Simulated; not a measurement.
# Infrared modes and screening in SrZn₂As₂ (CaAl2Si2 type)

Perturbation theory with PBEsol in a plane-wave code on the PBEsol cell, ground state and force constants on a 6×6×4 mesh. Spin-unpolarised throughout. Whether this structure exists isn't addressed.

It is trigonal, P-3m1 (No. 164); a = 4.183 Å, c = 7.181 Å in the conventional setting, 21.76 Å³ an atom. Sr is surrounded by 6 As at 3.10 Å; Zn is surrounded by 4 As at 2.52–2.58 Å; As is surrounded by 4 Zn at 2.52–2.58 Å and 3 Sr at 3.10 Å.

```cif
data_structure
_symmetry_space_group_name_H-M 'P 1'
_symmetry_Int_Tables_number 1
_cell_length_a 4.1830
_cell_length_b 4.1830
_cell_length_c 7.1813
_cell_angle_alpha 90.000
_cell_angle_beta 90.000
_cell_angle_gamma 120.000
_cell_volume 108.82
loop_
_atom_site_label
_atom_site_type_symbol
_atom_site_fract_x
_atom_site_fract_y
_atom_site_fract_z
_atom_site_occupancy
Sr1 Sr 0.00000 0.00000 0.00000 1
Zn1 Zn 0.33333 0.66667 0.62912 1
Zn2 Zn 0.66667 0.33333 0.37088 1
As1 As 0.33333 0.66667 0.27021 1
As2 As 0.66667 0.33333 0.72979 1
```

Optical modes without the longitudinal term:

| ω (cm⁻¹) | degeneracy | IR intensity, summed over the level ((D/Å)²/amu) |
| --- | --- | --- |
| 60 | 2 | 0.00 |
| 108 | 2 | 0.75 |
| 122 | 1 | 0.00 |
| 144 | 1 | 10.26 |
| 182 | 1 | 2.18 |
| 183 | 1 | 0.00 |
| 190 | 2 | 19.70 |
| 197 | 2 | 0.00 |

The zone-centre optical frequencies run from 60 to 197 cm⁻¹, none imaginary (the rest of the zone wasn't tested). With the long-range field the highest mode reaches 224 cm⁻¹. By the program's warning the force constants, and with them frequencies and ε⁰, aren't converged on this mesh. Of the real levels 4 are infrared active, the strongest at 190 cm⁻¹.

The electronic dielectric tensor ε∞ is 13.79 along x and y, 12.43 along z. With the ions relaxed, ε⁰ is 19.8 along x and y, 23.5 along z. Born charges, averaged over directions: Sr +2.71, Zn +1.86, As -3.22 e.

Wall time of the runs: PBE band structure (5 atoms), 12 s; PBEsol relaxation (5 atoms), 15 s; PBE relaxation (5 atoms), 68 s; PBEsol phonon run, 4.6 min. They ran on 4 threads of AMD EPYC 7R43 (Zen 3). Launch command: `dft run input.yaml --threads 4 --pin off --max-ram 7372MiB --backend cpu --events-out ev --progress --plain --runs-dir out`. The times give a sense of scale, and aren't a controlled comparison. The hosts were shared, and the program was a development build.
